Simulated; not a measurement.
## In2SiS (P4/mmm)

The calculation used DFT PBE, scalar-relativistic, plane waves, PAW.

Settings: cutoff 420 eV, Γ-centred mesh 10×10×14 on the computed 4-atom cell, Gaussian smearing of 0.10 eV; no spin polarisation.

The structure is relaxed at this level of theory with its symmetry kept, and needn't be the ground state of this composition.

```cif
data_structure
_symmetry_space_group_name_H-M 'P4/mmm'
_symmetry_Int_Tables_number 123
_cell_length_a 5.0142
_cell_length_b 5.0142
_cell_length_c 3.3890
_cell_angle_alpha 90.000
_cell_angle_beta 90.000
_cell_angle_gamma 90.000
_cell_volume 85.21
loop_
_atom_site_label
_atom_site_type_symbol
_atom_site_symmetry_multiplicity
_atom_site_Wyckoff_symbol
_atom_site_fract_x
_atom_site_fract_y
_atom_site_fract_z
_atom_site_occupancy
In1 In 2 e 0.00000 0.50000 0.50000 1
Si1 Si 1 a 0.00000 0.00000 0.00000 1
S1 S 1 c 0.50000 0.50000 0.00000 1
```

Task: Formation energy from the elements' standard states (uncorrected)?

Result: +0.192 eV/atom.

Task: Kohn–Sham band gap?

Result: none (metal).

Task: Density of states at the Fermi level?

Result: 1.6 states/eV per cell.

Task: Orbital (Löwdin) character within 0.5 eV of the Fermi level?

Result: Si 3p 30 %, S 3p 28 %, In 5p 19 %, In 5s 16 %.

Task: Bader charge by site (e)?

Result: In (2 in the cell) 0.59, Si (1 in the cell) -0.25, S (1 in the cell) -0.93.

Another cell of In2SiS relaxed alike, in P4/mmm, lies 234 meV/atom lower, so this cell isn't the stable form at this level.

The cell was found from a structure generator's guess, not taken from experiment. Löwdin shares on free-atom orbitals overweight diffuse shells.

Wall-clock times with 4 atoms in the input, where recorded: PBE cell relaxation (2 runs), 41 to 63 s each; PBE single point, 61 s. They ran on one thread of Arm Neoverse V2. Launch command: `dft run input.yaml --threads 1 --pin off --max-ram 2560MiB --backend cpu --events-out ev --progress --plain --runs-dir out`. Each time covers all that its run computed. The hosts were shared with other jobs. The program was a development build.
